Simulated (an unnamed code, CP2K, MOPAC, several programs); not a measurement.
Energy against volume for CdO built on the zincblende prototype, at fixed shape and fractional coordinates, computed by several methods (PBE and r2SCAN, where shown, with plane waves in the unnamed code); the cell shown is that of r2SCAN. It is cubic, F-43m (No. 216); a = 5.071 Å in the conventional setting, 16.30 Å³ an atom. Cd has 4 O at 2.20 Å; O has 4 Cd at 2.20 Å. The cell comes from a prototype generator: it can be a known phase or a hypothetical one. Spin polarisation is off. Energies count from each curve's lowest point; fits are third-order Birch-Murnaghan.

```cif
data_structure
_symmetry_space_group_name_H-M 'F-43m'
_symmetry_Int_Tables_number 216
_cell_length_a 5.0714
_cell_length_b 5.0714
_cell_length_c 5.0714
_cell_angle_alpha 90.000
_cell_angle_beta 90.000
_cell_angle_gamma 90.000
_cell_volume 130.43
loop_
_atom_site_label
_atom_site_type_symbol
_atom_site_symmetry_multiplicity
_atom_site_Wyckoff_symbol
_atom_site_fract_x
_atom_site_fract_y
_atom_site_fract_z
_atom_site_occupancy
Cd1 Cd 4 a 0.00000 0.00000 0.00000 1
O1 O 4 d 0.25000 0.25000 0.75000 1
```

PM7 (MOPAC), on the shape of the cell shown, as a cluster of 64 atoms at the zone centre:
```csv
V (Å³/atom),E (meV/atom)
14.348,534.54
15.326,230.32
16.304,61.21
17.283,0.00
18.261,13.45
```
The points scatter about the fit by more than 0.3 meV an atom, so no fit is quoted.

PBE, on the shape of its own relaxed cell:
```tsv
V (Å³/atom)	E (meV/atom)
15.899	19.98
16.406	4.86
16.914	0.00
17.421	4.11
17.928	15.54
```
V₀ = 16.92 Å³ an atom and B₀ = 92 GPa.

Q: r2SCAN, on the shape of its own relaxed cell, gives
```tsv
V (Å³/atom)	E (meV/atom)
15.326	22.41
15.815	5.33
16.304	0.00
16.793	4.57
17.283	17.57
```
What equilibrium volume and bulk modulus follow?

A: V₀ = 16.31 Å³ an atom and B₀ = 108 GPa.

Q: PBE/SZV (CP2K), on the shape of the cell shown, gives
```tsv
V (Å³/atom)	E (meV/atom)
14.348	265.10
15.326	115.27
16.304	33.71
17.283	0.00
18.261	1.67
```
What equilibrium volume and bulk modulus follow?

A: V₀ = 17.71 Å³ an atom and B₀ = 89 GPa.

light PBE (260 eV and a coarse mesh), on the shape of the cell shown:
```csv
V (Å³/atom),E (meV/atom)
15.000,118.15
15.652,0.00
16.304,50.18
16.956,74.25
17.609,6.31
18.261,83.27
```
The points scatter about the fit by more than 0.3 meV an atom, since at so low a cutoff the number of plane waves jumps with the volume, so no fit is quoted.

Wall times, where recorded: PBE single point in the unnamed code (11 runs, 2 atoms), 0.42 to 1.1 s each on 2 threads; r2SCAN single point in the unnamed code (5 runs, 2 atoms), 1.5 to 2.2 s each on 2 threads. They ran on Intel Xeon Platinum 8488C (Sapphire Rapids). Each time covers all that its run computed. The hosts were shared, so the times are rough. The unnamed code was a development build.
